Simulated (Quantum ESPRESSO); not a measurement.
# CuO (F-43m) in Quantum ESPRESSO: notebook

The runs below take CuO through projected density of states, with PBE, PBE+U.

Program: Quantum ESPRESSO 7.5. These are calculated values, not measurements. Logs are shortened: lines on timing, memory, paths and dates and some standing lists are left out, and cuts for length are marked.

**1. The structure**

It takes space group F-43m (No. 216, cubic). Conventional cell: a = 4.655 Å, b = 4.655 Å, c = 4.655 Å, α = 90.00°, β = 90.00°, γ = 90.00°. Cu (site symmetry -43m) has 4 O at 2.02 Å as nearest neighbours. O (site symmetry -43m) is surrounded by 4 Cu at 2.02 Å.

Measurements of this composition are mostly on another form, of space group No. 15.

**2. Projected density of states, PBE**

Input file pw.in:

```
&CONTROL
  calculation = 'scf'
  prefix = 'pwscf'
  outdir = './tmp'
  pseudo_dir = './pseudo'
  tprnfor = .true.
  tstress = .true.
  disk_io = 'low'
/
&SYSTEM
  ibrav = 0
  nat = 2
  ntyp = 2
  ecutwfc = 55
  ecutrho = 440
  nbnd = 15
  occupations = 'smearing'
  smearing = 'fd'
  degauss = 0.00367493
/
&ELECTRONS
  conv_thr = 4d-10
  electron_maxstep = 120
  mixing_beta = 0.5
/
ATOMIC_SPECIES
Cu    63.5460 Cu.paw.z_11.ld1.psl.v1.0.0-low.upf
O     15.9990 O.pbe-n-kjpaw_psl.0.1.UPF
CELL_PARAMETERS bohr
   0.0000000000    4.3978702825    4.3978702825
   4.3978702825    0.0000000000    4.3978702825
   4.3978702825    4.3978702825    0.0000000000
ATOMIC_POSITIONS bohr
Cu     0.0000000000    0.0000000000    0.0000000000
O      2.1989351412    2.1989351412    2.1989351412
K_POINTS automatic
10 10 10 0 0 0
```

Input file nscf.in:

```
&CONTROL
  calculation = 'nscf'
  prefix = 'pwscf'
  outdir = './tmp'
  pseudo_dir = './pseudo'
  disk_io = 'low'
/
&SYSTEM
  ibrav = 0
  nat = 2
  ntyp = 2
  ecutwfc = 55
  ecutrho = 440
  nbnd = 15
  occupations = 'tetrahedra_opt'
/
&ELECTRONS
  conv_thr = 1d-08
  electron_maxstep = 120
  mixing_beta = 0.5
/
ATOMIC_SPECIES
Cu    63.5460 Cu.paw.z_11.ld1.psl.v1.0.0-low.upf
O     15.9990 O.pbe-n-kjpaw_psl.0.1.UPF
CELL_PARAMETERS bohr
   0.0000000000    4.3978702825    4.3978702825
   4.3978702825    0.0000000000    4.3978702825
   4.3978702825    4.3978702825    0.0000000000
ATOMIC_POSITIONS bohr
Cu     0.0000000000    0.0000000000    0.0000000000
O      2.1989351412    2.1989351412    2.1989351412
K_POINTS automatic
15 15 15 0 0 0
```

Input file projwfc.in:

```
&PROJWFC
  prefix = 'pwscf'
  outdir = './tmp'
  filpdos = 'p'
  Emin = -9
  Emax = 16
  DeltaE = 0.05
/
```

Potentials or basis: SSSP 1.3 efficiency PBE.

The run is started by

```
$ OMP_NUM_THREADS=1 pw.x -in pw.in > pw.out
$ OMP_NUM_THREADS=1 pw.x -in nscf.in > nscf.out
$ OMP_NUM_THREADS=1 projwfc.x -in projwfc.in > projwfc.out
```

pw.out:

```text
This program is part of the open-source Quantum ESPRESSO suite
     for quantum simulation of materials; please cite
         "P. Giannozzi et al., J. Phys.:Condens. Matter 21 395502 (2009);
         "P. Giannozzi et al., J. Phys.:Condens. Matter 29 465901 (2017);
         "P. Giannozzi et al., J. Chem. Phys. 152 154105 (2020);
     in publications or presentations arising from this work. More details at

     file Cu.paw.z_11.ld1.psl.v1.0.0-low.upf: wavefunction(s)  4S 3D renormalized
     file O.pbe-n-kjpaw_psl.0.1.UPF: wavefunction(s)  2P renormalized
     Message from routine setup:
     using ibrav=0 with symmetry is DISCOURAGED, use correct ibrav instead

     G-vector sticks info
     --------------------
     sticks:   dense  smooth     PW     G-vecs:    dense   smooth      PW
     Sum        1159     583    187                26469     9377    1687

     Using Slab Decomposition

     bravais-lattice index     =            0
     lattice parameter (alat)  =       6.2195  a.u.
     unit-cell volume          =     170.1207 (a.u.)^3
     number of atoms/cell      =            2
     number of atomic types    =            2
     number of electrons       =        17.00
     number of Kohn-Sham states=           15
     kinetic-energy cutoff     =      55.0000  Ry
     charge density cutoff     =     440.0000  Ry
     scf convergence threshold =      4.0E-10
     mixing beta               =       0.5000
     number of iterations used =            8  plain     mixing
     Exchange-correlation= SLA  PW   PBX  PBC
                           (   1   4   3   4   0   0   0)

     celldm(1)=   6.219528  celldm(2)=   0.000000  celldm(3)=   0.000000
     celldm(4)=   0.000000  celldm(5)=   0.000000  celldm(6)=   0.000000

[... 8 lines left out ...]
               b(3) = (  0.707107  0.707107 -0.707107 )

     PseudoPot. # 1 for Cu read from file:
     Cu.paw.z_11.ld1.psl.v1.0.0-low.upf
     Pseudo is Projector augmented-wave + core cor, Zval = 11.0
     Generated using &quot;atomic&quot; code by A. Dal Corso  v.6.3MaX
     Shape of augmentation charge: PSQ
     Using radial grid of 1199 points,  6 beta functions with:
                l(1) =   0
                l(2) =   0
                l(3) =   1
                l(4) =   1
                l(5) =   2
                l(6) =   2
     Q(r) pseudized with 0 coefficients

     PseudoPot. # 2 for O  read from file:
     O.pbe-n-kjpaw_psl.0.1.UPF
     Pseudo is Projector augmented-wave + core cor, Zval =  6.0
     Generated using "atomic" code by A. Dal Corso  v.5.0.99 svn rev. 10869
     Shape of augmentation charge: BESSEL
     Using radial grid of 1095 points,  4 beta functions with:
                l(1) =   0
                l(2) =   0
                l(3) =   1
                l(4) =   1
     Q(r) pseudized with 0 coefficients

     atomic species   valence    mass     pseudopotential
     Cu               11.00    63.54600     Cu( 1.00)
     O                 6.00    15.99900     O ( 1.00)

     24 Sym. Ops. (no inversion) found

   Cartesian axes

     site n.     atom                  positions (alat units)
         1        Cu     tau(   1) = (   0.0000000   0.0000000   0.0000000  )
         2        O      tau(   2) = (   0.3535534   0.3535534   0.3535534  )

     number of k points=    47  Fermi-Dirac smearing, width (Ry)=  0.0037
                       cart. coord. in units 2pi/alat
        k(    1) = (   0.0000000   0.0000000   0.0000000), wk =   0.0020000
        k(    2) = (   0.0707107   0.0707107  -0.0707107), wk =   0.0160000
        k(    3) = (   0.1414214   0.1414214  -0.1414214), wk =   0.0160000
        k(    4) = (   0.2121320   0.2121320  -0.2121320), wk =   0.0160000
        k(    5) = (   0.2828427   0.2828427  -0.2828427), wk =   0.0160000
        k(    6) = (  -0.3535534  -0.3535534   0.3535534), wk =   0.0080000
[... 39 lines left out ...]
        k(   46) = (  -0.0707107  -0.3535534   0.6363961), wk =   0.0480000
        k(   47) = (  -0.7071068   0.2828427   0.0000000), wk =   0.0240000

     Dense  grid:    26469 G-vectors     FFT dimensions: (  45,  45,  45)

     Smooth grid:     9377 G-vectors     FFT dimensions: (  30,  30,  30)

     Initial potential from superposition of free atoms

     starting charge      16.9998, renormalised to      17.0000
     Starting wfcs are   13 randomized atomic wfcs +    2 random wfcs

     Self-consistent Calculation

     iteration #  1     ecut=    55.00 Ry     beta= 0.50
     Davidson diagonalization with overlap
     ethr =  1.00E-02,  avg # of iterations =  5.0

     total energy              =    -254.41944566 Ry
     estimated scf accuracy    <       0.52858638 Ry

     iteration #  2     ecut=    55.00 Ry     beta= 0.50
     Davidson diagonalization with overlap
     ethr =  3.11E-03,  avg # of iterations =  2.0

     total energy              =    -254.49897166 Ry
     estimated scf accuracy    <       1.21866593 Ry

     iteration #  3     ecut=    55.00 Ry     beta= 0.50
     Davidson diagonalization with overlap
     ethr =  3.11E-03,  avg # of iterations =  2.0

     total energy              =    -254.67541162 Ry
     estimated scf accuracy    <       0.00897101 Ry

     iteration #  4     ecut=    55.00 Ry     beta= 0.50
     Davidson diagonalization with overlap
     ethr =  5.28E-05,  avg # of iterations =  3.1

     total energy              =    -254.67677281 Ry
     estimated scf accuracy    <       0.00136147 Ry

     iteration #  5     ecut=    55.00 Ry     beta= 0.50
     Davidson diagonalization with overlap
     ethr =  8.01E-06,  avg # of iterations =  2.7
[... 22 lines left out ...]
     total energy              =    -254.67687315 Ry
     estimated scf accuracy    <       0.00000001 Ry

     iteration #  9     ecut=    55.00 Ry     beta= 0.50
     Davidson diagonalization with overlap
     ethr =  8.47E-11,  avg # of iterations =  2.6

     total energy              =    -254.67687316 Ry
     estimated scf accuracy    <       0.00000002 Ry

     iteration # 10     ecut=    55.00 Ry     beta= 0.50
     Davidson diagonalization with overlap
     ethr =  8.47E-11,  avg # of iterations =  1.0

     total energy              =    -254.67687316 Ry
     estimated scf accuracy    <          8.0E-10 Ry

     iteration # 11     ecut=    55.00 Ry     beta= 0.50
     Davidson diagonalization with overlap
     ethr =  4.73E-12,  avg # of iterations =  1.4

     End of self-consistent calculation

          k = 0.0000 0.0000 0.0000 (  1211 PWs)   bands (ev):

   -11.9052   2.0206   2.0206   2.0206   4.5787   4.5787   7.1213   7.1213
     7.1213   7.2504  20.1944  20.1944  20.1944  26.6273  26.7763

          k = 0.0707 0.0707-0.0707 (  1203 PWs)   bands (ev):

   -11.8561   1.8719   2.0480   2.0480   4.5704   4.5704   6.6205   7.0636
     7.0636   7.9502  19.3204  20.2682  20.2682  25.6156  26.0321

          k = 0.1414 0.1414-0.1414 (  1173 PWs)   bands (ev):

   -11.7254   1.5493   2.1169   2.1169   4.5619   4.5619   6.0488   6.9047
     6.9047   9.0152  17.6451  20.3450  20.3450  24.6482  25.4433

          k = 0.2121 0.2121-0.2121 (  1164 PWs)   bands (ev):

   -11.5591   1.2493   2.1949   2.1949   4.5851   4.5851   5.4415   6.6869
     6.6869  10.2646  16.0282  20.2101  20.2101  24.0351  25.7112

          k = 0.2828 0.2828-0.2828 (  1173 PWs)   bands (ev):

   -11.4205   1.0698   2.2503   2.2503   4.6418   4.6418   4.9479   6.4841
     6.4841  11.4844  14.7023  19.9721  19.9721  23.7529  26.5289

          k =-0.3536-0.3536 0.3536 (  1170 PWs)   bands (ev):

   -11.3666   1.0150   2.2693   2.2693   4.6759   4.6759   4.7544   6.3972
     6.3972  12.1803  13.9994  19.8641  19.8641  23.6833  27.0234

          k = 0.1414-0.0000 0.0000 (  1195 PWs)   bands (ev):
[... 99 lines left out ...]
          k =-0.0000-0.4243 0.4243 (  1169 PWs)   bands (ev):

   -11.2836   1.6442   1.7731   2.4177   4.4446   4.5588   5.1373   5.3517
     6.2086  13.3424  15.0383  16.4302  20.3123  23.6487  26.7670

          k = 0.5657-0.0000 0.0000 (  1178 PWs)   bands (ev):

   -11.2733   0.9547   2.5652   2.5652   4.3194   4.7547   5.3898   5.5894
     5.5894  11.7702  15.8654  18.0143  20.3656  20.3656  27.7482

          k =-0.0707-0.6364 0.6364 (  1172 PWs)   bands (ev):

   -11.2215   1.0003   2.5700   2.6141   4.3684   4.7484   5.0176   5.5100
     5.5117  12.2933  15.6028  17.5873  20.4059  20.5827  27.8732

          k = 0.0000-0.5657 0.5657 (  1156 PWs)   bands (ev):

   -11.2093   1.1999   2.3854   2.5799   4.3121   4.6922   4.8538   5.4512
     5.6598  13.0134  15.3543  16.9825  20.3409  21.0964  28.9159

          k =-0.7071 0.0000 0.0000 (  1162 PWs)   bands (ev):

   -11.2050   0.9231   2.6605   2.6605   4.3754   4.7734   5.1287   5.3927
     5.3927  12.1468  15.5627  17.7381  20.4786  20.4786  27.3039

          k = 0.2828 0.1414 0.0000 (  1176 PWs)   bands (ev):

   -11.6220   1.3883   2.1514   2.1926   4.4586   4.6408   5.9719   6.3864
     6.7589   9.7993  17.5606  18.7892  20.5336  22.4663  26.7838

          k = 0.3536 0.2121-0.0707 (  1176 PWs)   bands (ev):

   -11.4771   1.2613   2.1497   2.2784   4.4723   4.6758   5.4566   6.0694
     6.5706  10.9707  16.3659  18.0910  20.3696  23.1530  26.7062

          k =-0.2828-0.4243 0.5657 (  1169 PWs)   bands (ev):

   -11.3572   1.2431   2.1112   2.3427   4.5455   4.6691   4.9663   5.9273
     6.3411  12.2333  14.9965  17.9752  20.0424  24.0074  26.6391

          k =-0.2121-0.3536 0.4950 (  1174 PWs)   bands (ev):

   -11.3108   1.2617   2.0839   2.3656   4.5439   4.6581   4.8167   5.9061
     6.2158  13.1653  14.0428  17.9842  19.9008  24.3450  26.5962

          k = 0.4243 0.1414-0.0000 (  1174 PWs)   bands (ev):

   -11.4252   1.1626   2.2670   2.3658   4.3889   4.7030   5.5585   5.8792
     6.2779  11.1505  16.5873  17.9396  20.1109  21.5787  28.7304

          k =-0.2121-0.4950 0.6364 (  1169 PWs)   bands (ev):

   -11.3175   1.2271   2.1908   2.4492   4.4539   4.6872   5.0821   5.6325
     6.1069  12.2760  15.7286  17.3317  19.7978  22.5120  28.3219

          k =-0.1414-0.4243 0.5657 (  1171 PWs)   bands (ev):
[... 9 lines left out ...]
          k = 0.0000-0.2828 0.4243 (  1174 PWs)   bands (ev):

   -11.3604   1.3481   2.0342   2.3724   4.4914   4.6587   5.2437   5.5546
     6.3759  12.1473  16.0785  16.7529  20.1672  23.8410  26.4253

          k =-0.1414-0.5657 0.7071 (  1171 PWs)   bands (ev):

   -11.2653   1.0788   2.4128   2.5625   4.3824   4.7202   5.1313   5.4476
     5.8252  12.2262  15.7947  17.5438  19.7391  21.4244  28.4607

          k =-0.0707-0.4950 0.6364 (  1172 PWs)   bands (ev):

   -11.2196   1.2621   2.2632   2.6023   4.3827   4.6514   4.8884   5.3043
     5.8003  13.1011  15.4284  17.0789  19.2517  22.2833  29.0166

          k =-0.0000-0.4243 0.5657 (  1171 PWs)   bands (ev):

   -11.2244   1.5389   1.9595   2.5518   4.3089   4.6216   4.9703   5.2487
     5.9180  13.8130  14.9784  16.5609  19.3829  23.1692  27.6571

          k =-0.7071 0.1414 0.0000 (  1164 PWs)   bands (ev):

   -11.2041   1.0696   2.4954   2.6595   4.3962   4.7010   4.9359   5.2697
     5.6393  12.6260  15.5267  17.4845  19.5442  21.4360  28.1552

          k =-0.1414-0.4243 0.7071 (  1175 PWs)   bands (ev):

   -11.2458   1.4231   2.0345   2.5550   4.4560   4.5783   5.0575   5.1825
     5.9792  13.2670  15.4989  16.7660  19.0214  23.5315  27.3097

          k =-0.0707-0.3536 0.6364 (  1166 PWs)   bands (ev):

   -11.2184   1.6104   1.8778   2.6000   4.3707   4.6122   4.9198   5.1440
     5.9100  13.8495  15.1730  16.7749  18.5603  24.0534  26.8480

          k =-0.7071 0.2828 0.0000 (  1172 PWs)   bands (ev):

   -11.2026   1.4548   2.0694   2.6577   4.4436   4.5435   4.8806   5.0702
     5.8338  13.6204  15.4707  17.2256  17.9982  23.4919  27.8097

     the Fermi energy is     6.4019 ev

!    total energy              =    -254.67687316 Ry
     total all-electron energy =     -3460.403532 Ry
     estimated scf accuracy    <          1.7E-11 Ry
     smearing contrib. (-TS)   =      -0.00173397 Ry
     internal energy E=F+TS    =    -254.67513919 Ry

     The total energy is F=E-TS. E is the sum of the following terms:
     one-electron contribution =     -56.26567476 Ry
     hartree contribution      =      46.69993977 Ry
     xc contribution           =     -51.87302829 Ry
     ewald contribution        =     -93.87258385 Ry
     one-center paw contrib.   =     -99.36379205 Ry

     convergence has been achieved in  11 iterations

     Forces acting on atoms (cartesian axes, Ry/au):

     atom    1 type  1   force =     0.00000000    0.00000000    0.00000000
     atom    2 type  2   force =    -0.00000000   -0.00000000    0.00000000

     Total force =     0.000000     Total SCF correction =     0.000000

     Computing stress (Cartesian axis) and pressure

          total   stress  (Ry/bohr**3)                   (kbar)     P=      -98.49
  -0.00066950  -0.00000000  -0.00000000          -98.49       -0.00       -0.00
  -0.00000000  -0.00066950  -0.00000000           -0.00      -98.49       -0.00
  -0.00000000  -0.00000000  -0.00066950           -0.00       -0.00      -98.49

=------------------------------------------------------------------------------=
   JOB DONE.
=------------------------------------------------------------------------------=
```

Wall time 50 s (1 thread of Intel Xeon Platinum 8259CL at 2.50GHz (Skylake/Cascade Lake), shared host); peak memory 0.16 GiB.

Results:

```yaml
Free_energy: -3465.0554 eV
Pressure: -9.8 GPa
Band_gap_on_the_k_mesh: none (metal or under the smearing width)
Loewdin_charges: Cu +0.49; O -0.47 e
```

States per cell in windows of 1 eV (zero at the Fermi level; states under -8 eV left out):
| from (eV) | total | Cu#1 d wfc3 | O#2 p wfc2 | Cu#1 p wfc2 | Cu#1 s wfc1 | O#2 s wfc1 |
| --- | --- | --- | --- | --- | --- | --- |
| -8.0 | 0.00 | 0.00 | 0.00 | 0.00 | 0.00 | 0.00 |
| -7.0 | 0.00 | 0.00 | 0.00 | 0.00 | 0.00 | 0.00 |
| -6.0 | 1.35 | 0.21 | 0.85 | 0.14 | 0.13 | 0.01 |
| -5.0 | 3.37 | 1.07 | 2.05 | 0.12 | 0.12 | 0.01 |
| -4.0 | 1.34 | 0.40 | 0.88 | 0.06 | 0.00 | 0.00 |
| -3.0 | 0.09 | 0.09 | 0.00 | 0.00 | 0.00 | 0.00 |
| -2.0 | 5.70 | 5.41 | 0.18 | 0.06 | 0.03 | 0.02 |
| -1.0 | 3.15 | 2.14 | 0.84 | 0.11 | 0.03 | 0.03 |
| 0.0 | 1.16 | 0.65 | 0.47 | 0.02 | 0.01 | 0.01 |
| 1.0 | 0.03 | 0.00 | 0.01 | 0.00 | 0.01 | 0.01 |
| 2.0 | 0.09 | 0.00 | 0.02 | 0.03 | 0.02 | 0.02 |
| 3.0 | 0.17 | 0.00 | 0.04 | 0.06 | 0.03 | 0.03 |
| 4.0 | 0.28 | 0.00 | 0.06 | 0.11 | 0.05 | 0.05 |
| 5.0 | 0.48 | 0.01 | 0.08 | 0.22 | 0.10 | 0.06 |
| 6.0 | 0.60 | 0.01 | 0.08 | 0.30 | 0.13 | 0.05 |
| 7.0 | 0.48 | 0.01 | 0.08 | 0.27 | 0.08 | 0.01 |

Caveat: an odd number of electrons without spin polarisation forces a metal; a magnetic or distorted state may lie lower; the run has no spin polarisation; semilocal functionals often make such compounds metallic where correlation or magnetic order opens a gap, which also shifts bond lengths. With open d or f shells a metallic result of PBE can be an artefact of self-interaction; +U or a hybrid may open a gap.

(Part 1 of 2 ends here.)
